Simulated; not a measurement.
Level of theory: DFT PBE, scalar-relativistic, plane waves, PAW. All cells share a 420 eV cutoff and Γ-centred k meshes spaced at most about 0.3 Å⁻¹ (about 0.25 or finer for metals, 2π included). No spin polarisation.

All energies are static (0 K, no zero-point motion).

Problem. Which of these relaxed structures of Ta2Ti is the lowest in energy?
A. Space group P4/mmm (No. 123), tetragonal, a = 2.790 Å, c = 7.242 Å. Around Ti lie 4 Ti at 2.79 Å and 8 Ta at 2.96 Å; around Ta lie 5 Ta at 2.79–2.82 Å and 4 Ti at 2.96 Å.
B. Space group Immm (No. 71), orthorhombic, a = 2.780 Å, b = 4.664 Å, c = 8.386 Å. Ti is surrounded by 2 Ti at 2.78 Å, 2 Ta at 2.79 Å and 8 Ta at 3.05 Å; Ta is surrounded by 3 Ta at 2.78–2.80 Å, 1 Ti at 2.79 Å, 4 Ta at 3.05 Å and 4 Ti at 3.05 Å.

Solution. B. The other, A, lies 286 meV/atom higher. Counting all near atoms (those within 1.25 times the shortest distance at each site): B has Ta 12, Ti 12; A has Ta 9, Ti 12. Both come from invented guesses. Even the lowest of the cells shown lies +0.13 eV/atom against the elements.

These runs have no spin–orbit coupling, which can matter for Ta. Cells relaxed within their symmetry can be saddle points. Some structure types and database cells were kept out of the candidates from the start, so a known form may be missing.
